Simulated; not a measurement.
Computed with DFT PBE, scalar-relativistic, plane waves, PAW. All cells share a 420 eV cutoff and Γ-centred k meshes spaced at most about 0.3 Å⁻¹ (about 0.25 or finer for metals, 2π included). No spin polarisation.

Each guess is relaxed in cell and atoms at zero pressure, on a coarse mesh first where it starts far from rest and then on a converged one. The steps can't lower the symmetry of the start, but it can rise. Energies are static (0 K, no zero-point motion).

Two unrelaxed guesses for Ta2Al3Sn:

A.

```
Ta Al Sn
1.0
     2.65028   -4.45930    0.00000
     2.65028    4.45930    0.00000
     0.00000    0.00000    4.18130
Ta Al Sn
2 3 1
Direct
  0.00000 0.50000 0.50000
  0.50000 0.00000 0.50000
  0.16240 0.83760 0.00000
  0.83760 0.16240 0.00000
  0.00000 0.00000 0.50000
  0.50000 0.50000 0.00000
```

B.

```
Ta Al Sn
1.0
     3.82980    0.00000    0.00000
     0.00000    3.82980    0.00000
     0.00000    0.00000    6.37062
Ta Al Sn
2 3 1
Direct
  0.50000 0.00000 0.26714
  0.00000 0.50000 0.73286
  0.00000 0.00000 0.00000
  0.50000 0.00000 0.67563
  0.00000 0.50000 0.32437
  0.50000 0.50000 0.00000
```

Question: Do they relax into the same structure? If not, which is lower?

Answer: No. B ends lower, by 94 meV/atom. A: Cmmm at 16.5 Å³/atom → Cmmm at 20.0 Å³/atom; B: P-4m2 at 15.6 Å³/atom → P-4m2 at 18.2 Å³/atom. Counting all near atoms (those within 1.25 times the shortest distance at each site; a plus sign parts nearer from farther groups; a slash parts the counts of unlike sites), the end of A has Ta 8, Al 8/11, Sn 2+16 and the end of B has Ta 9, Al 9/12, Sn 12. End of A. Conventional cell: a = 5.606 Å, b = 9.336 Å, c = 4.588 Å. Around Ta lie 6 Al at 2.72–2.75 Å, 2 Ta at 2.80 Å and 4 Sn at 3.56 Å; around Al on a site of symmetry m2m lie 4 Ta at 2.75 Å, 4 Al at 2.88–3.05 Å, 1 Sn at 2.93 Å, 2 Sn at 3.30 Å and 1 Al at 3.47 Å; Sn is surrounded by 2 Al at 2.93 Å, 4 Al at 3.30 Å and 8 Ta at 3.56 Å; 1 more site not described. End of B. Conventional cell: a = 3.901 Å, c = 7.171 Å. Ta has 5 Al at 2.66–2.76 Å, 2 Al at 2.96 Å and 2 Sn at 2.96 Å; Al on a site of symmetry -4m2 is surrounded by 4 Sn at 2.76 Å, 4 Ta at 2.96 Å and 4 Al at 3.00 Å; Sn is surrounded by 4 Al at 2.76 Å, 4 Ta at 2.96 Å and 4 Al at 3.00 Å; 1 more site not described.

Cells without such a test can be saddle points. Shaken at random and relaxed again, the end of A falls into a cell with space group Amm2 (No. 38), 0.37 eV/atom lower and the lowest form computed, so it is a saddle point or a shallow minimum. Even the lowest of the cells shown lies +0.20 eV/atom against the elements. Spin–orbit coupling, which can matter for Ta, is left out. Some structure types and database cells were kept out of the candidates from the start, so a known form may be missing.
